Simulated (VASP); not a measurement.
# VASP 6.6.1, r²SCAN single-point calculation, ZnSnN2 (strained II-IV-V2 ordering on zincblende lattice)

INCAR

```
PREC = Accurate
ENCUT = 520
METAGGA = R2SCAN
LASPH = .TRUE.
LWAVE = .FALSE.
IBRION = -1
NBANDS = 26
ISMEAR = -1
SIGMA = 0.02
NSW = 0
LREAL = .FALSE.
ALGO = Normal
ISIF = 2
EDIFF = 1E-7
LCHARG = .FALSE.
NELM = 120
```

KPOINTS

```
KPOINTS created by Atomic Simulation Environment
0
Gamma
8 8 8
0 0 0
```

KPOINTS_OPT

```
special points
9
Reciprocal
0.0000000000 0.0000000000 0.0000000000 1
-0.5000000000 -0.5000000000 -0.5000000000 1
-0.5000000000 -0.1879830751 -0.8120169249 1
-0.1879830751 0.1879830751 -0.5000000000 1
0.0000000000 0.0000000000 -0.5000000000 1
0.0000000000 0.3439915375 -0.3439915375 1
-0.3439915375 0.0000000000 -0.6560084625 1
-0.5000000000 0.0000000000 -0.5000000000 1
0.2229820000 0.2229820000 0.2229820000 1
```

POSCAR

```
Zn Sn N
 1.0000000000000000
     1.6091965652812570    0.9290700701274882    5.6490733431027413
    -1.6091965652812570    0.9290700701274882    5.6490733431027413
     0.0000000000000000   -1.8581401403049758    5.6490733430945186
 Zn  Sn  N
   1   1   2
Cartesian
  1.6091965652812565  0.9290700701273598  5.6925847007992862
  0.0000000000000000 -0.0000000000246408  8.3519336385371066
 -0.0000000000000000 -0.0000000000187505  6.3554947954471741
 -0.0000000000000000 -0.0000000000439794 14.9066952629836162
```

VASP ran with the recommended PBE PAW datasets (36 valence electrons in the cell).

Command

```
mpirun -np 1 vasp_std
```

OSZICAR

```
N       E                     dE             d eps       ncg     rms          rms(c)
DAV:   1     0.286173059506E+03    0.28617E+03   -0.18680E+04  3486   0.224E+03
DAV:   2    -0.216010259023E+02   -0.30777E+03   -0.29312E+03  3572   0.482E+02
DAV:   3    -0.612987318243E+02   -0.39698E+02   -0.39069E+02  3926   0.161E+02
DAV:   4    -0.626807223995E+02   -0.13820E+01   -0.13760E+01  3900   0.318E+01
DAV:   5    -0.627048516160E+02   -0.24129E-01   -0.24123E-01  4112   0.438E+00    0.145E+01
DAV:   6    -0.512251189154E+02    0.11480E+02   -0.71516E+00  5176   0.761E+01    0.870E+00
DAV:   7    -0.515606649253E+02   -0.33555E+00   -0.38538E+00  3534   0.161E+01    0.443E+00
DAV:   8    -0.515653541789E+02   -0.46893E-02   -0.28615E-01  5068   0.569E+00    0.185E+00
DAV:   9    -0.515524677887E+02    0.12886E-01   -0.65781E-02  4550   0.270E+00    0.250E-01
DAV:  10    -0.515525609862E+02   -0.93198E-04   -0.11565E-02  4678   0.150E+00    0.143E-01
DAV:  11    -0.515528525845E+02   -0.29160E-03   -0.18707E-03  4018   0.367E-01    0.598E-02
DAV:  12    -0.515528770594E+02   -0.24475E-04   -0.15804E-04  3590   0.121E-01    0.294E-02
DAV:  13    -0.515528778488E+02   -0.78942E-06   -0.33892E-05  5018   0.796E-02    0.146E-02
DAV:  14    -0.515528797555E+02   -0.19067E-05   -0.63669E-06  4138   0.263E-02    0.611E-03
DAV:  15    -0.515528805741E+02   -0.81859E-06   -0.77991E-07  3922   0.139E-02    0.125E-03
DAV:  16    -0.515528805456E+02    0.28496E-07   -0.35842E-07  3546   0.534E-03
   1 F= -.51552881E+02 E0= -.51552661E+02  d E =-.439098E-03
       N       E                     dE             ncg
DAV:   1     0.476991789685E+04   -0.77544E+04      488
DAV:   2     0.204052966626E+04   -0.27294E+04      508
DAV:   3     0.170661393709E+04   -0.33392E+03      548
DAV:   4     0.169585154830E+04   -0.10762E+02      550
DAV:   5     0.169564895323E+04   -0.20260E+00      590
DAV:   6     0.169564141226E+04   -0.75410E-02      530
DAV:   7     0.169564083075E+04   -0.58151E-03      710
DAV:   8     0.169564082888E+04   -0.18658E-05      522
DAV:   9     0.169564082886E+04   -0.24827E-07      398
```

From OUTCAR

```
k-points           NKPTS =     65   k-points in BZ     NKDIM =     65   number of bands    NBANDS=     26

   NELECT =      36.0000    total number of electrons

   dimension x,y,z NGX =    48 NGY =   48 NGZ =   48
   dimension x,y,z NGXF=    96 NGYF=   96 NGZF=   96

  energy-cutoff  :      520.00
  volume of cell :       50.67
      direct lattice vectors                 reciprocal lattice vectors
     1.609196565  0.929070070  5.649073343     0.310714061  0.179390847  0.059006728
    -1.609196565  0.929070070  5.649073343    -0.310714061  0.179390847  0.059006728
     0.000000000 -1.858140140  5.649073343     0.000000000 -0.358781694  0.059006728

 k-points in reciprocal lattice and weights: KPOINTS created by Atomic Simulation Env
   0.00000000  0.00000000  0.00000000       0.002
   0.12500000  0.00000000  0.00000000       0.012
   0.25000000  0.00000000  0.00000000       0.012
   0.37500000  0.00000000  0.00000000       0.012
   0.50000000  0.00000000  0.00000000       0.006
   0.12500000  0.12500000  0.00000000       0.012
   0.25000000  0.12500000  0.00000000       0.023
   0.37500000  0.12500000 -0.00000000       0.023
   ...

 E-fermi :   6.9662

 k-point     1 :       0.0000    0.0000    0.0000
  band No.  band energies     occupation
      1     -16.2652      2.00000
      2     -16.2100      2.00000
      3     -16.2100      2.00000
      4     -15.8436      2.00000
      5     -15.8436      2.00000
      6     -11.6570      2.00000
      7      -8.6357      2.00000
      8      -1.8220      2.00000
      9       0.2019      2.00000
     10       0.2019      2.00000
     11       0.3889      2.00000
     12       1.0469      2.00000
     13       1.0469      2.00000
     14       3.9704      2.00000
     15       3.9704      2.00000
     16       5.5878      2.00000
     17       6.0694      2.00000
     18       6.9702      0.90176
     19       6.9702      0.90176
     20      10.8316      0.00000
     21      13.7940      0.00000
     22      15.3027      0.00000
     23      15.3027      0.00000
     24      16.1120      0.00000
     25      18.5841      0.00000
     26      18.5841      0.00000

 k-point     2 :       0.1250    0.0000    0.0000
  band No.  band energies     occupation
      1     -16.3045      2.00000
      2     -16.1788      2.00000
      3     -16.1718      2.00000
      4     -15.8728      2.00000
      5     -15.8480      2.00000
      6     -11.4059      2.00000
      7      -8.5275      2.00000
      8      -1.6135      2.00000
      9       0.1701      2.00000
     10       0.2579      2.00000
     11       0.4174      2.00000
     12       0.9953      2.00000
     13       1.0410      2.00000
     14       2.9060      2.00000
     15       3.7604      2.00000
     16       5.3871      2.00000
     17       5.7059      2.00000
     18       6.7300      1.99999
     19       7.4319      0.00000
     20      11.6461      0.00000
     21      13.2268      0.00000
     22      14.6493      0.00000
     23      15.4316      0.00000
     24      16.3590      0.00000
     25      17.5611      0.00000
     26      18.9120      0.00000

 k-point     3 :       0.2500    0.0000    0.0000
  band No.  band energies     occupation
      1     -16.4035      2.00000
      2     -16.1063      2.00000
      3     -16.0812      2.00000
      4     -15.9313      2.00000
      5     -15.8553      2.00000
      6     -10.7097      2.00000
      7      -8.2722      2.00000
      8      -1.1758      2.00000
      9       0.1201      2.00000
     10       0.3778      2.00000
     11       0.4356      2.00000
     12       0.6603      2.00000
     13       1.0521      2.00000
     14       1.6168      2.00000
     15       3.2922      2.00000
     16       4.1670      2.00000
     17       4.9667      2.00000
     18       6.1682      2.00000
     19       8.5741      0.00000
     20      11.7225      0.00000
     21      13.1577      0.00000
     22      14.2120      0.00000
     23      15.5976      0.00000
     24      16.0457      0.00000
     25      16.7893      0.00000
     26      19.4730      0.00000

 k-point     4 :       0.3750    0.0000    0.0000
  band No.  band energies     occupation
      1     -16.5026      2.00000
      2     -16.0536      2.00000
      3     -16.0010      2.00000
      4     -15.9641      2.00000
      5     -15.8498      2.00000
      6      -9.7828      2.00000
      7      -8.0746      2.00000
      8      -1.6085      2.00000
      9      -0.1534      2.00000
     10       0.4493      2.00000
     11       0.5369      2.00000
     12       0.7682      2.00000
     13       1.1307      2.00000
     14       1.6398      2.00000
     15       2.7492      2.00000
     16       2.8722      2.00000
     17       4.0539      2.00000
     18       5.6149      2.00000
     19       9.3602      0.00000
     20      10.8784      0.00000
     21      13.4504      0.00000
     22      13.9957      0.00000
     23      15.6180      0.00000
     24      15.7209      0.00000
     25      16.5147      0.00000
     26      19.0469      0.00000

 k-point     5 :       0.5000    0.0000    0.0000
  band No.  band energies     occupation
      1     -16.5433      2.00000
      2     -16.0500      2.00000
      3     -15.9764      2.00000
      4     -15.9587      2.00000
      5     -15.8383      2.00000
      6      -9.2337      2.00000
      7      -8.0791      2.00000
      8      -2.1985      2.00000
      9      -0.1459      2.00000
     10       0.4578      2.00000
     11       0.6025      2.00000
     12       1.1923      2.00000
     13       1.4377      2.00000
     14       1.5294      2.00000
     15       2.3554      2.00000
     16       2.7112      2.00000
     17       3.2403      2.00000
     18       5.3827      2.00000
     19       9.5313      0.00000
     20      10.7043      0.00000
     21      13.3388      0.00000
     22      13.8899      0.00000
     23      15.5989      0.00000
     24      15.6576      0.00000
     25      16.4160      0.00000
     26      18.9881      0.00000

 k-point     6 :       0.1250    0.1250    0.0000
  band No.  band energies     occupation
      1     -16.3045      2.00000
      2     -16.1789      2.00000
      3     -16.1718      2.00000
      4     -15.8728      2.00000
      5     -15.8480      2.00000
      6     -11.3988      2.00000
      7      -8.5453      2.00000
      8      -1.5966      2.00000
      9       0.1641      2.00000
     10       0.2607      2.00000
     11       0.4522      2.00000
     12       0.9906      2.00000
     13       1.0445      2.00000
     14       2.9235      2.00000
     15       3.7294      2.00000
     16       5.1658      2.00000
     17       5.8955      2.00000
     18       6.7697      1.99989
     19       7.4146      0.00000
     20      11.5810      0.00000
     21      13.2058      0.00000
     22      14.7031      0.00000
     23      15.4216      0.00000
     24      16.3986      0.00000
     25      17.5762      0.00000
     26      18.9600      0.00000

 k-point     7 :       0.2500    0.1250    0.0000
  band No.  band energies     occupation
      1     -16.3618      2.00000
      2     -16.1598      2.00000
      3     -16.0868      2.00000
      4     -15.9138      2.00000
      5     -15.8564      2.00000
      6     -10.9178      2.00000
      7      -8.3725      2.00000
      8      -1.2748      2.00000
      9       0.1362      2.00000
     10       0.3159      2.00000
     11       0.5505      2.00000
     12       0.8409      2.00000
     13       1.0421      2.00000
     14       1.9244      2.00000
     15       3.1668      2.00000
     16       4.5464      2.00000
     17       5.2438      2.00000
     18       6.2359      2.00000
     19       8.3564      0.00000
     20      12.2362      0.00000
     21      12.7401      0.00000
     22      14.2065      0.00000
     23      15.1892      0.00000
     24      16.5587      0.00000
     25      17.3506      0.00000
     26      18.4940      0.00000

 k-point     8 :       0.3750    0.1250   -0.0000
  band No.  band energies     occupation
      1     -16.4451      2.00000
      2     -16.0997      2.00000
      3     -16.0133      2.00000
      4     -15.9566      2.00000
      5     -15.8623      2.00000
      6     -10.0870      2.00000
      7      -8.1353      2.00000
      8      -1.2322      2.00000
      9       0.0729      2.00000
     10       0.2750      2.00000
     11       0.5034      2.00000
     12       0.6704      2.00000
     13       1.1221      2.00000
     14       1.6165      2.00000
     15       2.3912      2.00000
     16       3.6066      2.00000
     17       4.3083      2.00000
     18       5.5072      2.00000
     19       9.3727      0.00000
     20      11.5903      0.00000
     21      13.0522      0.00000
     22      14.2987      0.00000
     23      14.8901      0.00000
     24      15.8983      0.00000
     25      16.9756      0.00000
     26      18.7910      0.00000

 ...

  Total        6.2191299      6.2191299      0.2005651      0.0000000      0.0000000      0.0000000
  in kB      196.6319915    196.6319915      6.3413232      0.0000000      0.0000000      0.0000000
  external PRESSURE =     133.2017687 kB  Pullay stress =       0.0000000 kB

 POSITION                                       TOTAL-FORCE (eV/Angst)
 -----------------------------------------------------------------------------------
     -0.00000     -0.00000      0.04351         0.000000      0.000000     -0.015530
      0.00000     -0.00000      8.35193         0.000000      0.000000     -0.003318
      0.00000     -0.00000      6.35549         0.000000      0.000000     -0.021186
      0.00000     -0.00000     14.90670         0.000000     -0.000000      0.040034
 -----------------------------------------------------------------------------------
    total drift:                                0.000000      0.000000     -0.002742

  FREE ENERGIE OF THE ION-ELECTRON SYSTEM (eV)
  ---------------------------------------------------
  free  energy   TOTEN  =       -51.5528805456 eV

  energy  without entropy=      -51.5524414473  energy(sigma->0) =      -51.55266100
```

| Item | Value |
| --- | --- |
| gap between bands v and c | -0.01 eV (bands overlap: a metal) |
| least direct gap | 0.00 eV |
| pressure | 13.3 GPa |
| largest force | 0.04 eV/Å |

Band v is the last that the valence electrons fill when counted band by band, and c is the next.

The run took about 15 min on one core of a shared host (Intel Xeon Platinum 8488C) and held 0.38 GiB at most.
